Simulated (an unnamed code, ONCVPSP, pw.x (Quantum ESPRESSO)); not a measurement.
B (Z = 5): does the ONCV potential hold in the solid?

- Element: B
- Generator: ONCVPSP 4.0.1.1 (patched build)
- Type: optimised norm-conserving Vanderbilt (ONCV)
- Functional: LDA (Perdew-Wang 92)
- Relativity: scalar-relativistic
- Frozen core: [He]
- Valence charge: 3
- Reference configuration: 2s2 2p1
- Partial waves: 2s: rc 1.30 bohr, ncon 4, nbas 9, qcut 4.8 1/bohr, 1 projector; 2p: rc 3.55 bohr, ncon 5, nbas 8, qcut 3.5 1/bohr, 3 projectors, debl 0.5 Ha; d scattering state at 0.15 Ha: rc 2.95 bohr, ncon 3, nbas 6, qcut 2.8 1/bohr, 2 projectors, debl 3.2 Ha
- Local potential: polynomial inside 1.00 bohr (lpopt 3, dvloc0 0 Ha)
- Core correction: Teter function, fcfact 5.5, rcfact 1.3

Atomic tests: cutoffs needed: 11 Ha and 49 Ha (the cutoffs (Ha) at which the residual kinetic energy of the hardest occupied pseudo-wave falls to 1 and 0.1 mHa per electron); ghost test: no bound ghost flagged; no localised positive-energy state flagged; largest excitation error: +463 meV (all-electron minus pseudo) for 2s1 2p0, out of 4 test configurations.

Crystal test: diamond B in pw.x 7.5, no spin, 11³ k-points, Fermi–Dirac smearing 0.01 Ry, cutoffs 115/460 Ry. The reference is all-electron LAPW (unnamed code) with the same functional, mesh and smearing; V0 and B0 come from Birch–Murnaghan fits to the pressures at five volumes. Errors are pseudo minus all-electron; Δ is the rms difference of the E(V) curves that follow from these fits, minima aligned, over ±6 % about the mean V0. Mesh and smearing are coarse, so the numbers serve the comparison and aren't converged zero-temperature values; the lattice is a test structure that the element need not adopt.

All-electron: a0 = 4.003 Å (V0 = 8.02 Å³/atom), B0 = 189.6 GPa.

Q: How far does the potential miss the all-electron equation of state?

A: mean pressure error (GPa): -67.25. The pressure does not cross zero within the volumes sampled, so no fit is given. The largest radius (3.55 bohr) exceeds half the bond length (1.64 bohr), so the spheres overlap, which is one possible source of error among others. This is a poor potential for the solid.

```
V (Å³/atom)  P all-electron (GPa)  P pseudo (GPa)
      7.621                 10.51          -62.98
      7.821                  4.90          -65.39
      8.022                 -0.11          -67.28
      8.223                 -4.58          -68.72
      8.423                 -8.58          -69.76
```

Q: At the middle volume, how do free energy and pressure move when the wave cutoff is lowered (ecutrho kept at four times it)?

A:

```json
{"cutoff (Ry)": "52", "shift of F (meV/atom)": "+3.9", "shift of P (GPa)": "-0.17"}
{"cutoff (Ry)": "69", "shift of F (meV/atom)": "+2.6", "shift of P (GPa)": "-0.00"}
{"cutoff (Ry)": "92", "shift of F (meV/atom)": "+1.0", "shift of P (GPa)": "-0.11"}
```

Input at the middle volume:

```
&control
  calculation='scf', prefix='x', pseudo_dir='./', outdir='./tmp', tstress=.true., disk_io='low'
/
&system
  ibrav=0, nat=2, ntyp=1, ecutwfc=115, ecutrho=460, nbnd=10,
  occupations='smearing', smearing='fd', degauss=0.01
/
&electrons
  conv_thr=1e-09, mixing_beta=0.4, electron_maxstep=70
/
ATOMIC_SPECIES
B 1.0 B.UPF
CELL_PARAMETERS angstrom
  0.00000000 2.00183166 2.00183166
  2.00183166 0.00000000 2.00183166
  2.00183166 2.00183166 0.00000000
ATOMIC_POSITIONS crystal
B 0.0000 0.0000 0.0000
B 0.2500 0.2500 0.2500
K_POINTS automatic
11 11 11 0 0 0
```

```bash
pw.x < B.scf.in > B.scf.out
```

Lines of the output:

```
Message from routine setup:
     using ibrav=0 with symmetry is DISCOURAGED, use correct ibrav instead
     lattice parameter (alat)  =       5.3498  a.u.
     unit-cell volume          =     108.2703 (a.u.)^3
     number of electrons       =         6.00
     number of Kohn-Sham states=           10
     kinetic-energy cutoff     =     115.0000  Ry
     charge density cutoff     =     460.0000  Ry
     scf convergence threshold =      1.0E-09
     Exchange-correlation= SLA  PW   NOGX NOGC
     number of k points=    56  Fermi-Dirac smearing, width (Ry)=  0.0100
     iteration #  1     ecut=   115.00 Ry     beta= 0.40
     total energy              =     -11.92581430 Ry
     estimated scf accuracy    <       0.03905868 Ry
     iteration #  2     ecut=   115.00 Ry     beta= 0.40
     total energy              =     -11.92342845 Ry
     estimated scf accuracy    <       0.01193919 Ry
     iteration #  3     ecut=   115.00 Ry     beta= 0.40
     total energy              =     -11.92386365 Ry
     estimated scf accuracy    <       0.00010045 Ry
     iteration #  4     ecut=   115.00 Ry     beta= 0.40
     total energy              =     -11.92387041 Ry
     estimated scf accuracy    <       0.00000006 Ry
     iteration #  5     ecut=   115.00 Ry     beta= 0.40
     total energy              =     -11.92387048 Ry
     estimated scf accuracy    <          7.7E-09 Ry
     iteration #  6     ecut=   115.00 Ry     beta= 0.40
     total energy              =     -11.92387048 Ry
     estimated scf accuracy    <          1.2E-09 Ry
     iteration #  7     ecut=   115.00 Ry     beta= 0.40
     the Fermi energy is     5.6495 ev
!    total energy              =     -11.92387048 Ry
     estimated scf accuracy    <          7.0E-12 Ry
     smearing contrib. (-TS)   =      -0.00448483 Ry
     The total energy is F=E-TS. E is the sum of the following terms:
     one-electron contribution =       5.22529510 Ry
     hartree contribution      =       0.50467885 Ry
     xc contribution           =      -4.83352829 Ry
     ewald contribution        =     -12.81583132 Ry
     convergence has been achieved in   7 iterations
          total   stress  (Ry/bohr**3)                   (kbar)     P=     -672.78
```

The run at the middle volume (56 k-points, 7 iterations) took about 31 s on one core of a shared host (Neoverse-N1, 64 threads, 124 GiB, load 55).
